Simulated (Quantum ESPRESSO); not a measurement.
Crystal: TiO.

```
CELL_PARAMETERS angstrom
2.70834 0.00000 0.00000
0.00000 2.70834 0.00000
0.00000 0.00000 2.70834
ATOMIC_POSITIONS crystal
Ti 0.00000 0.00000 0.00000
O 0.50000 0.50000 0.50000
```

The cell comes from a database or a generator and needn't be the stable form of this composition.

| Quantity | Value |
| --- | --- |
| Program | Quantum ESPRESSO 7.5 |
| Task | phonons |
| Functional | LDA |
| Potentials or basis | GBRV 1.5 LDA |
| Cutoff | 612 eV |
| Density cutoff | 4898 eV |
| k mesh | 10 × 10 × 10, shifted |
| Occupations | gaussian, width 0.272 eV |
| Spin | collinear spin, ferromagnetic start |
| Starting moments | [1.0, 0.0] μB |
| Form of the LDA correlation | PZ81 |
| Mixing beta | 0.3 |
| Most SCF iterations | 120 |
| SCF threshold | 4e-10 Ry |

At Γ the optical frequencies are 185 185 185 cm⁻¹, at a pressure of -28.1 GPa.

Task: How do the modes respond when the cell is scaled evenly, at fixed shape?

Result: The highest mode has a Grüneisen parameter of 6.83 and moves by +9.3 cm⁻¹ per GPa. None of the listed modes softens on compression. The pressures give a bulk modulus of about 136 GPa.

Frequencies at 99 % and 101 % of the volume (pressures -26.7 and -29.4 GPa), ions relaxed:
| mode | 99 % (cm⁻¹) | 101 % (cm⁻¹) | Grüneisen parameter |
| --- | --- | --- | --- |
| 4 | 197.3 | 172.1 | 6.83 |
| 5 | 197.3 | 172.1 | 6.83 |
| 6 | 197.3 | 172.1 | 6.83 |

Modes are matched by their order; those that don't vary smoothly over the three volumes are left out.

Caveat: the mesh is thin for the phonons of a metal; the cell is more than 3 GPa from zero pressure, which shifts response properties; the pressure on the cell as given is tens of GPa.

A run of the LDA phonon calculation behind this took 4.3 min on one thread of Intel Xeon 6975P-C (Granite Rapids). The host was shared with other jobs, which can slow a run.
